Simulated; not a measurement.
## Sr, beta-Sn type: geometry optimisation

The calculation used DFT, revPBE, plane waves (420 eV) with PAW, scalar-relativistic. The PAW files were generated under PBE, with cores re-solved for the functional.

k-point mesh 9×9×6, Fermi-Dirac smearing 0.1 eV, no spin polarisation. Cell and atoms relax.

Starting structure:

```xyz
2
Lattice="-3.7833 3.7833 2.0657 3.7833 -3.7833 2.0657 3.7833 3.7833 -2.0657" Properties=species:S:1:pos:R:3 pbc="T T T"
Sr    0.0000    0.0000    0.0000
Sr    0.0000    3.7833    1.0329
```

Task: The pressure at the start is 0.0 GPa. By how much does the volume change?

Result: From 59.14 to 59.19 Å³ per atom, 0.1 %. The final cell has a = 7.605 Å, c = 4.094 Å (c/a = 0.538).

Task: How much energy does the relaxation gain?

Result: 0.7 meV per atom.

Path of the relaxation (the plane waves are chosen anew near the end, which can shift the energy a little):

| step | E − E(final) (meV/atom) | V (Å³/atom) | P (GPa) | max force (eV/Å) |
| --- | --- | --- | --- | --- |
| 0 | 0.68 | 59.135 | 0.00 | 0.000 |
| 1 | 0.26 | 59.153 | 0.00 | 0.000 |
| 2 | 0.00 | 59.189 | 0.00 | 0.000 |
| 3 | 0.00 | 59.189 | 0.00 | 0.000 |

The k-point mesh keeps fewer symmetry operations than the starting structure has, so the cell can leave it.

Cost: the revPBE relaxation behind this (2 atoms in its input) needed 11 s of wall time on 2 threads of Intel Xeon 6975P-C (Granite Rapids). The host was shared with other jobs. The program was a development build.
